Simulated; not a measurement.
How far is this MgCd5O6 from the hull?

Computed with DFT PBE, scalar-relativistic, plane waves, PAW. All cells share a 420 eV cutoff and Γ-centred k meshes spaced at most about 0.3 Å⁻¹ (about 0.25 or finer for metals, 2π included). No spin polarisation.

Energies over the elements count from the elements' standard structures at the same level (O₂ as a molecule), with no fitted energy shifts.

Temperature and zero-point effects are left out.

The competitors are the elements and 14 reference phases of this chemical system (from databases or known types, among them CdO, CdO2, Mg15Cd, Mg2Cd, Mg3Cd, Mg5Cd, Mg7Cd, MgCd), relaxed at the same level; other known phases may be missing.

The candidate was reached from: Mg and Cd ordered on rock salt sites.

```cif
data_structure
_symmetry_space_group_name_H-M 'P 1'
_symmetry_Int_Tables_number 1
_cell_length_a 3.3288
_cell_length_b 3.3288
_cell_length_c 14.1065
_cell_angle_alpha 90.000
_cell_angle_beta 90.000
_cell_angle_gamma 90.000
_cell_volume 156.31
loop_
_atom_site_label
_atom_site_type_symbol
_atom_site_fract_x
_atom_site_fract_y
_atom_site_fract_z
_atom_site_occupancy
Mg1 Mg 0.50000 0.50000 0.50000 1
Cd1 Cd 0.00000 0.00000 0.66034 1
Cd2 Cd 0.50000 0.50000 0.82769 1
Cd3 Cd 0.00000 0.00000 0.00000 1
Cd4 Cd 0.50000 0.50000 0.17231 1
Cd5 Cd 0.00000 0.00000 0.33966 1
O1 O 0.00000 0.00000 0.82924 1
O2 O 0.50000 0.50000 0.00000 1
O3 O 0.00000 0.00000 0.17076 1
O4 O 0.50000 0.50000 0.34748 1
O5 O 0.00000 0.00000 0.50000 1
O6 O 0.50000 0.50000 0.65252 1
```

Q: Into what would it decompose?

A: Its formation energy is -1.243 eV/atom. The lowest competing mixture at this composition is this:

| phase | space group | source | share of atoms | ΔE_f (eV/atom) |
| --- | --- | --- | --- | --- |
| CdO | Fm-3m (No. 225) | textbook type | 0.8333 | -1.010 |
| MgO | Fm-3m (No. 225) | Materials Project | 0.1667 | -2.685 |

The mixture lies at -1.289 eV/atom, and the candidate lies 46 meV/atom above it. The candidate matches no cell in the subsets of the Crystallography Open Database and the Materials Project at hand. Checks: imaginary modes on a 2×2×1 q mesh (to 95i cm⁻¹). So it is a saddle point, neither stable nor metastable.
